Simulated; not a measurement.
Level of theory: DFT PBE, scalar-relativistic, plane waves, PAW. All cells share a 420 eV cutoff and Γ-centred k meshes spaced about 0.3 Å⁻¹ or finer (0.25 for metals, 2π included). No spin polarisation.

These are static total energies at zero pressure.

Compare these two cells of ZnS4, each relaxed at this level.

A.

```xyz
5
Lattice="3.2077 -2.4057 0.0000 3.2077 2.4057 0.0000 -2.2798 0.0000 7.1565" Properties=species:S:1:pos:R:3 pbc="T T T"
Zn    3.2077    2.2526    0.0000
S    -0.4567   -1.0495    5.8889
S     2.7965   -0.0720    4.2441
S     4.5922   -1.0495    1.2676
S     1.3390   -0.0720    2.9125
```

B.

```xyz
5
Lattice="2.7166 -4.2736 0.0000 2.7166 4.2736 0.0000 -0.4145 0.0000 5.1840" Properties=species:S:1:pos:R:3 pbc="T T T"
Zn    0.0000    0.0000    0.0000
S     2.9159    0.0000    4.3765
S     2.1028    0.0000    0.8076
S     2.5093    3.2695    2.5920
S     2.5093   -3.2695    2.5920
```

Task: Which form is favoured at zero pressure, and by what margin per atom?

Result: A is lower, by 181 meV/atom. A has space group C2 (No. 5), 22.1 Å³/atom and a gap of 1.45 eV on its mesh; B has space group C2/m (No. 12), 24.1 Å³/atom and no gap. Counting S atoms around Zn (those within 1.25 times the shortest such distance or 1.15 times the sum of covalent radii, 1.27 where that leaves under three; a plus sign parts nearer from farther groups), A has Zn 4 and B has Zn 2+4. A holds S–S units of three or more atoms (shortest 1.97 Å); B holds S–S pairs (shortest 2.01 Å). In A, Zn has 4 S at 2.39–2.41 Å; around S on its first site lie 1 S at 2.18 Å and 2 Zn at 2.39–2.41 Å; S on its second site is surrounded by 1 S at 1.97 Å and 1 S at 2.18 Å. In B, Zn has 2 S at 2.25 Å and 4 S at 2.79 Å; S on a site of symmetry m has 1 S at 2.03 Å and 1 Zn at 2.25 Å; S on a site of symmetry 2 has 1 S at 2.01 Å. Both come from trial cells of a structure search.

Weakly bound directions are ill-defined at this level, which has no dispersion term (C2/m), and this can change margins and order among such cells. Kohn–Sham gaps at this level usually fall short of measured ones. With atoms moved at random, A came back. B had no clear such test and can be a saddle point.

Wall times, where recorded: PBE cell relaxation (2 runs, 5 atoms), 1.8 to 2.9 min each on one thread; PBE phonon run, 8.3 min on 3 threads. They ran on Arm Neoverse V1. Launch command of the longest: `dft run input.yaml --threads 3 --pin off --max-ram 7680MiB --backend cpu --events-out ev --progress --plain --runs-dir out`. Each time covers all that its run computed. The hosts were shared, and the program was a development build.
